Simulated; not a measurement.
Relaxing an invented Be₃CdS₄ structure

Method: DFT PBE, scalar-relativistic, plane waves, PAW. Cutoff 420 eV, Gaussian smearing, Γ-centred meshes. Cell and atoms relax first on a coarse mesh, the cell is then made exact in the group found at 0.06 to 0.08 Å, and last on a converged mesh; the steps can't lower the symmetry of their start. No spin polarisation.

This trial cell of Be₃CdS₄ was written down by chemical analogy (P-43m, No. 215). Its size is a guess.

```cif
data_structure
_symmetry_space_group_name_H-M 'P 1'
_symmetry_Int_Tables_number 1
_cell_length_a 5.1100
_cell_length_b 5.1100
_cell_length_c 5.1100
_cell_angle_alpha 90.000
_cell_angle_beta 90.000
_cell_angle_gamma 90.000
_cell_volume 133.43
loop_
_atom_site_label
_atom_site_type_symbol
_atom_site_fract_x
_atom_site_fract_y
_atom_site_fract_z
_atom_site_occupancy
Be1 Be 0.00000 0.50000 0.50000 1
Be2 Be 0.50000 0.00000 0.50000 1
Be3 Be 0.50000 0.50000 0.00000 1
Cd1 Cd 0.00000 0.00000 0.00000 1
S1 S 0.72300 0.72300 0.27700 1
S2 S 0.27700 0.27700 0.27700 1
S3 S 0.72300 0.27700 0.72300 1
S4 S 0.27700 0.72300 0.72300 1
```

Energies over the elements count from the elements' standard structures at the same level, with no fitted energy shifts.

Task: Describe the relaxed structure.

Result: The symmetry stays P-43m (No. 215). The volume per atom grows by 2.5 %, from 16.7 to 17.1 Å³. The shortest distance goes from 2.14 Å (Be–S) to 2.17 Å (Be–S). Conventional cell: a = 5.151 Å. Around Be lie 4 S at 2.17 Å; Cd has 4 S at 2.45 Å; S has 3 Be at 2.17 Å and 1 Cd at 2.45 Å.

```cif
data_structure
_symmetry_space_group_name_H-M 'P-43m'
_symmetry_Int_Tables_number 215
_cell_length_a 5.1515
_cell_length_b 5.1515
_cell_length_c 5.1515
_cell_angle_alpha 90.000
_cell_angle_beta 90.000
_cell_angle_gamma 90.000
_cell_volume 136.71
loop_
_atom_site_label
_atom_site_type_symbol
_atom_site_symmetry_multiplicity
_atom_site_Wyckoff_symbol
_atom_site_fract_x
_atom_site_fract_y
_atom_site_fract_z
_atom_site_occupancy
Be1 Be 3 c 0.00000 0.50000 0.50000 1
Cd1 Cd 1 a 0.00000 0.00000 0.00000 1
S1 S 4 e 0.72556 0.72556 0.27444 1
```

Task: Give its energy and gap.

Result:

| Item | Value |
| --- | --- |
| Formation energy | −0.856 eV/atom |
| Gap on the 6×6×6 mesh of the 8-atom cell | 3.25 eV |

The last run used Gaussian smearing of 0.02 eV. Kohn–Sham gaps at this level usually fall short of measured ones. The reference form of S is held partly by dispersion forces, which this level lacks. A structure relaxed within its symmetry needn't be a true minimum. Another cell of the same search, in Pmn2_1, lies 58 meV/atom lower, so this cell isn't the stable form at this level.

Run times: 3 of the runs behind this (PBE cell relaxation; inputs of 8 to 16 atoms) needed 6.9 s to 4 min of wall time each, on one thread of AMD EPYC 7R43 (Zen 3). Launch command: `dft run input.yaml --threads 1 --pin off --max-ram 2560MiB --backend cpu --events-out ev --progress --plain --runs-dir out`. The hosts were shared, so the times are rough. The program was a development build.
